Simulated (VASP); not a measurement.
Crystal: TcS2.

```
Tc S
1.0
     1.83292    1.05823    5.54160
    -1.83292    1.05823    5.54160
     0.00000   -2.11647    5.54160
Tc S
1 2
Cartesian
  0.0000 0.0000 0.0000
  0.0000 0.0000 4.1894
  0.0000 0.0000 12.4353
```

The cell was built by a generator and needn't be a form met in nature.

Base run:

| Item | Value |
| --- | --- |
| Program | VASP 6.6.1 |
| Functional | LDA |
| Potentials or basis | VASP PAW LDA potentials, release 64 (Tc_pv, S) |
| Cutoff | 520 eV |
| k mesh | 6 × 6 × 6 |
| Occupations | gaussian, width 0.05 eV |
| Spin | no spin polarisation |
| Hubbard terms | Tc d U = 6 eV |

Its results: band gap on the k mesh none (metal or under the smearing width); pressure -18.2 GPa; largest force 1.458 eV/Å.

Q: After a change of settings the same cell gave: band gap on the k mesh 0.77 eV, indirect (least direct gap 1.25 eV); pressure -6.7 GPa; net moment 3.00 μB per cell; site moments Tc +3.25; S -0.12 μB; largest force 0.595 eV/Å. Which change was it?
A. spin from no spin polarisation to collinear spin, ferromagnetic start; further incar settings from ALGO = Normal; EDIFF = 1e-06 to ALGO = Normal; EDIFF = 1e-06; NBANDS = 24
B. spin from no spin polarisation to collinear spin, ferromagnetic start; further incar settings from ALGO = Normal; EDIFF = 1e-06 to ALGO = Normal; EDIFF = 1e-07
C. spin from no spin polarisation to collinear spin, random start
D. spin from no spin polarisation to collinear spin, ferromagnetic start; hubbard terms from Tc d U = 6 eV to Tc d U = 7 eV

A: D.

Caveats: U without spin polarisation on a metal has little footing (some runs); forces of over 1 eV/Å show positions far from the minimum, so gaps and moduli don't describe the material at rest (some runs).

Wall times with 3 atoms in the input: LDA+U single point (7 runs), 98 s to 3.9 min each; LDA+U single point with spin-orbit coupling, 37 min. They ran on one MPI rank of Intel Xeon Platinum 8375C (Ice Lake). Launch command of the longest: `mpirun -np 1 vasp_ncl > vasp.out`. Each time covers all that its run computed. The hosts were shared, so the times are rough.
